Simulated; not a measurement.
**RaH2, relaxed from a ThH2-type start to space group Fm-3m (read at 0.02 Å)**

Method: PBE, scalar-relativistic; no spin polarisation; PAW, 600 eV, 8×8×8 k-mesh, Gaussian smearing of 0.05 eV. The datasets are the program's generated set soft_2.

```xyz
3
Lattice="-2.3176 2.3176 3.2737 2.3176 -2.3176 3.2737 2.3176 2.3176 -3.2737" Properties=species:S:1:pos:R:3 pbc="T T T"
Ra    0.0000    0.0000    0.0000
H     0.0000    2.3176    1.6368
H     2.3176    0.0000    1.6368
```

The structure was built from a prototype; whether the compound forms in it isn't claimed.

The geometry was relaxed with PBE and stays fixed; the gap of the first row includes a band path, the others are on their meshes. A negative pressure means that the level wants a smaller cell.

```
level  k-mesh  gap (eV)  P (GPa)  rough cost (core-min)
  PBE   8×8×8      1.63      0.0                      –
```

Q: Give the gap and the pressure for r²SCAN (8×8×8).

A: Gap 1.92 eV, pressure 0.0 GPa; cost of the order of 19 core-seconds.

Q: What do the gap and the pressure become under PBEsol (8×8×8)?

A: Gap 1.38 eV, pressure -1.1 GPa; cost of the order of 10 core-seconds.

Q: What do the gap and the pressure become under PBE with spin–orbit coupling (8×8×8)?

A: Gap 1.64 eV, pressure -0.2 GPa; cost of the order of 60 core-seconds.

Q: What do the gap and the pressure become under LDA (8×8×8)?

A: Gap 1.19 eV, pressure -1.9 GPa; cost about 9 core-seconds.

**Why the levels differ.**

To first order a pressure P at this geometry moves the equilibrium volume by ΔV/V ≈ P/B0, with B0 = 25 GPa from PBE's equation of state: PBE with spin–orbit coupling −0.18/25.2 = −0.7 %, about 23.3 Å³/atom; PBEsol −1.13/25.2 = −4.5 %, about 22.4 Å³/atom; LDA −1.89/25.2 = −7.5 %, about 21.7 Å³/atom (from 23.44). These are estimates, not relaxations, and those over 6 % overshoot where the cell shrinks, since it stiffens.

The pressures rise from LDA over PBEsol to PBE. The gradient terms favour an uneven density and so weaken the binding; PBEsol's are smaller than PBE's, and LDA has none.

Spin–orbit coupling leaves the gap on the mesh nearly as it is, so the states at the edges carry little orbital momentum on heavy atoms, or both edges shift alike.

Semilocal functionals underestimate band gaps, commonly by a third or more.

Pressures are a third of the stress tensor's trace; costs are rough, on shared cores (Arm Neoverse V1).
